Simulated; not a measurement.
Input

```yaml
crystal:
  lattice:
    - [0.0, 2.5238660125, 2.5238660125]
    - [2.5238660125, 0.0, 2.5238660125]
    - [2.5238660125, 2.5238660125, 0.0]
  atoms:
    - { symbol: Mn, position: [0.0, 0.0, 0.0], spin: 2.587 }
    - { symbol: Mn, position: [0.5, 0.5, 0.5], spin: -2.587 }
hamiltonian:
  xc: rpbe
  pseudopotentials:
    kind: paw
    paw:
      Mn: "pseudopotentials/Mn.paw"
basis:
  ecutwfc: 420
  fft_grid_basis: typed
kpoints:
  mp_grid: { grid: [13, 13, 13], shift: [0, 0, 0] }
magnetization:
  spin_polarized: true
scf:
  occupations: { method: fermi_dirac, width: 0.05 }
  lower_state_search: "off"
output:
  stress: true
```

Terminal output

```
Engine: dft, aarch64-unknown-linux-gnu
Pseudopotentials: kind: paw
Pseudopotential: Mn, paw, valence charge 15, recommended cutoff 420 eV (normal) 
Functional definition: RPBE
  parameter kappa = 0.804
  parameter beta = 0.06672455060314922
  exchange = rpbe_x(kappa = kappa, mu = beta*pi^2/3)
  correlation = pbe_c(beta = beta)
Crystal: 2 atoms, lattice volume = 32.154 Å³
Basis set: ecut = 420 eV, 609 PW (Γ)
Bands: 22, of which v1, the nominal top of the filled ones, is band 15 counted from 1 (14 counted from 0)
Symmetry: 48 space group operations
Space group: Fm-3m (ITA 225), of the structure as read, at distance tolerance 3.2e-5 Å
Magnetic group: BNS 225.121 (UNI 1623), of the structure as read, at distance tolerance 3.2e-5 Å
k-points: 84 of 2197
Non-local potential: Mn, projectors of the file, l = 0: 3, l = 1: 2, l = 2: 3, l = 3: 1
PAW form: soft (Blöchl's): semilocal exchange-correlation on the pseudo side does not see the compensation charge
PAW frozen core: Mn, regenerated for the run's functional, and the local potential with it (the file was generated under x = pbe(κ = 0.804, μ = 0.2195149727645171), c = pbe(β = 0.06672455060314922))
PAW one-centre angular grid: Mn, 590 points (default); XC on 64 Gauss nodes
Initial density: superposition of atomic densities (chi_scale 0.1, normalization cell)
Starting moments: Σ|m| = 5.174 μB on 2 of 2 sites
Starting magnetic order: antiferromagnet; a translation exchanges its spin sublattices: spin-degenerate at every k-point
Initial wavefunctions: pseudopotential atomic-orbital guess
Functional: x = rpbe, c = pbe(β = 0.06672455060314922)
iter 1 solved again at ethr=2.66e-4 eV; its pass at ethr=3.10e-3 eV (dr2=7.99e-2 eV) is discarded
SCF iter   1: F=—  HF=-7804.987116 eV  |F-HF|=—  |Δ(HF+E_count)|=         —  Δρ=3.17e-2 (↑3.17e-2 ↓3.17e-2)  dr2=8.01e-2  dr2_m=2.22e-1  M=0.000 μB ∫|m|=5.451 μB  β_m=1.00  ethr=2.66e-4  ⟨swp⟩=1.0  Hψ=9290  notcnv=0
spin=Collinear: Kerker preconditioning applied to the charge; magnetization (m = ρ↑ − ρ↓) channel mixes plain (no charge-response kernel on spin).
SCF iter   2: F=—  HF=-7805.262614 eV  |F-HF|=—  |Δ(HF+E_count)|=   2.75e-1  Δρ=1.95e-2 (↑1.95e-2 ↓1.95e-2)  dr2=4.46e-2  dr2_m=7.07e-2  M=0.000 μB ∫|m|=5.872 μB  β_m=1.00  ethr=2.66e-4  ⟨swp⟩=3.1  Hψ=4450  notcnv=0
SCF iter   3: F=—  HF=-7805.357905 eV  |F-HF|=—  |Δ(HF+E_count)|=   9.53e-2  Δρ=9.77e-3 (↑9.77e-3 ↓9.77e-3)  dr2=1.91e-2  dr2_m=1.48e-2  M=0.000 μB ∫|m|=6.047 μB  β_m=1.00  ethr=1.49e-4  ⟨swp⟩=2.1  Hψ=3346  notcnv=0
SCF iter   4: F=—  HF=-7805.456071 eV  |F-HF|=—  |Δ(HF+E_count)|=   9.82e-2  Δρ=4.15e-3 (↑4.15e-3 ↓4.15e-3)  dr2=8.41e-4  dr2_m=4.57e-3  M=0.000 μB ∫|m|=6.145 μB  β_m=1.00  ethr=6.37e-5  ⟨swp⟩=2.1  Hψ=3320  notcnv=0
SCF iter   5: F=—  HF=-7805.519342 eV  |F-HF|=—  |Δ(HF+E_count)|=   6.33e-2  Δρ=3.24e-3 (↑3.24e-3 ↓3.24e-3)  dr2=7.98e-4  dr2_m=2.68e-3  M=0.000 μB ∫|m|=6.210 μB  β_m=1.00  ethr=2.80e-6  ⟨swp⟩=2.0  Hψ=3468  notcnv=0
SCF iter   6: F=—  HF=-7805.557098 eV  |F-HF|=—  |Δ(HF+E_count)|=   3.78e-2  Δρ=2.21e-3 (↑2.21e-3 ↓2.21e-3)  dr2=7.62e-4  dr2_m=1.14e-3  M=0.000 μB ∫|m|=6.256 μB  β_m=1.00  ethr=2.66e-6  ⟨swp⟩=2.0  Hψ=3532  notcnv=0
SCF iter   7: F=—  HF=-7805.581649 eV  |F-HF|=—  |Δ(HF+E_count)|=   2.46e-2  Δρ=1.91e-3 (↑1.91e-3 ↓1.91e-3)  dr2=3.64e-5  dr2_m=1.05e-3  M=0.000 μB ∫|m|=6.294 μB  β_m=0.30  ethr=2.54e-6  ⟨swp⟩=2.0  Hψ=3080  notcnv=0
Mixer restart at iter 7: flushing history
spin-set hold released at iteration 7 (site moments contracting): the magnetisation degrees of freedom join the quasi-Newton model from the next iteration; the mixer history was flushed
SCF iter   8: F=—  HF=-7805.598403 eV  |F-HF|=—  |Δ(HF+E_count)|=   1.68e-2  Δρ=2.58e-3 (↑2.58e-3 ↓2.58e-3)  dr2=6.58e-6  dr2_m=1.96e-3  M=0.000 μB ∫|m|=6.320 μB  β_m=0.57  ethr=1.21e-7  ⟨swp⟩=2.0  Hψ=3324  notcnv=0  defer=1
SCF iter   9: F=—  HF=-7805.617487 eV  |F-HF|=—  |Δ(HF+E_count)|=   1.91e-2  Δρ=2.30e-3 (↑2.30e-3 ↓2.30e-3)  dr2=4.90e-5  dr2_m=1.54e-3  M=0.000 μB ∫|m|=6.408 μB  β_m=0.82  ethr=2.19e-8  ⟨swp⟩=3.0  Hψ=4999  notcnv=0  defer=3
SCF iter  10: F=—  HF=-7805.618193 eV  |F-HF|=—  |Δ(HF+E_count)|=   7.06e-4  Δρ=1.17e-3 (↑1.17e-3 ↓1.17e-3)  dr2=5.01e-4  dr2_m=2.12e-4  M=0.000 μB ∫|m|=6.448 μB  β_m=0.68  ethr=2.19e-8  ⟨swp⟩=3.0  Hψ=4168  notcnv=0  defer=3
SCF iter  11: F=—  HF=-7805.618082 eV  |F-HF|=—  |Δ(HF+E_count)|=   1.11e-4  Δρ=1.71e-4 (↑1.71e-4 ↓1.71e-4)  dr2=1.29e-5  dr2_m=4.70e-6  M=0.000 μB ∫|m|=6.455 μB  β_m=0.84  ethr=2.19e-8  ⟨swp⟩=3.0  Hψ=4096  notcnv=0  defer=4
SCF iter  12: F=—  HF=-7805.618091 eV  |F-HF|=—  |Δ(HF+E_count)|=   8.79e-6  Δρ=7.48e-5 (↑7.48e-5 ↓7.48e-5)  dr2=2.92e-6  dr2_m=8.98e-7  M=0.000 μB ∫|m|=6.458 μB  β_m=0.92  ethr=2.19e-8  ⟨swp⟩=2.1  Hψ=2517  notcnv=0  defer=4
SCF iter  13: F=—  HF=-7805.618093 eV  |F-HF|=—  |Δ(HF+E_count)|=   1.71e-6  Δρ=1.58e-5 (↑1.58e-5 ↓1.58e-5)  dr2=1.73e-7  dr2_m=2.11e-9  M=0.000 μB ∫|m|=6.460 μB  β_m=0.96  ethr=9.72e-9  ⟨swp⟩=2.9  Hψ=3077  notcnv=0  defer=4
SCF iter  14: F=-7805.618093 eV  HF=-7805.618093 eV  |F-HF|=6.84e-10  |Δ(HF+E_count)|=   1.78e-9  Δρ=1.80e-6 (↑1.80e-6 ↓1.80e-6)  dr2=4.25e-9  dr2_m=6.57e-11  M=0.000 μB ∫|m|=6.460 μB  ethr=3.33e-10  ⟨swp⟩=3.8  Hψ=5176  notcnv=0
SCF 1 converged in 14 iterations: F = -7805.618093 eV  dr2 = 4.25e-9
SCF converged after 14 iterations
Magnetization: 0.0000 μB (15.0000 up, 15.0000 down)
Absolute magnetization: 6.4599 μB (∫|ρ↑−ρ↓|, with the PAW one-centre terms)
Spin contamination: 2.7614 ħ² per cell (⟨S²⟩ above its minimum at these occupations)
Per-site moments (μB) at R_I (Å): [(3.037078492782087, 1.04109473015625), (-3.037078492782087, 1.04109473015625)]
Free energy (F): -7805.618093 eV
Harris-Foulkes:  -7805.618093 eV  (|F-HF|=6.84e-10)
Internal energy: -7805.595710 eV  (E = F + TS)
E sigma→0 (E₀):  -7805.606902 eV
Entropy (-TS):   -0.022383 eV (-11.191 meV/atom)
Fermi energy:    13.334680 eV
--- Per-component energies (eV) ---
  E_band       = -532.954186
  E_kinetic    = 603.172086
  E_local      = -4098.772171  (includes V_loc(G=0)·N_el)
  E_nonlocal   = 489.060655
  E_hartree    = 1681.849620
  E_xc         = -224.715444
  E_vxc        = -286.792333  (∫ρ·V_xc dr)
  E_paw        = -2613.814704  (= ΣΔE_a)
  E_vpaw       = -603.324465  (= ΣTr[D̂ρ^β])
  E_aug_tail   = -0.000018  (compensation charges beyond the density's cutoff)
  E_ewald      = -3642.276359
  E_core_change = -0.099375  (= ΣΔE_core)
  E_smearing   = -0.022383  (= −TS)
  E_closure    = 0.000000  (closes the sum)
  Σ components = -7805.618093   (vs F -7805.618093, Δ=0.00e0)
--- Stress (GPa, compression-positive) ---
       -4.842802       0.000000       0.000000
       -0.000000      -4.842802       0.000000
       -0.000000       0.000000      -4.842802
  P = ⅓ Tr σ = -4.8428 GPa (-48.428 kbar)
```

The RPBE equation of state behind this (2 atoms in its input) took 2.9 s of wall time on 2 threads of Arm Neoverse V1. The host was shared, so the time is rough. The program was a development build.
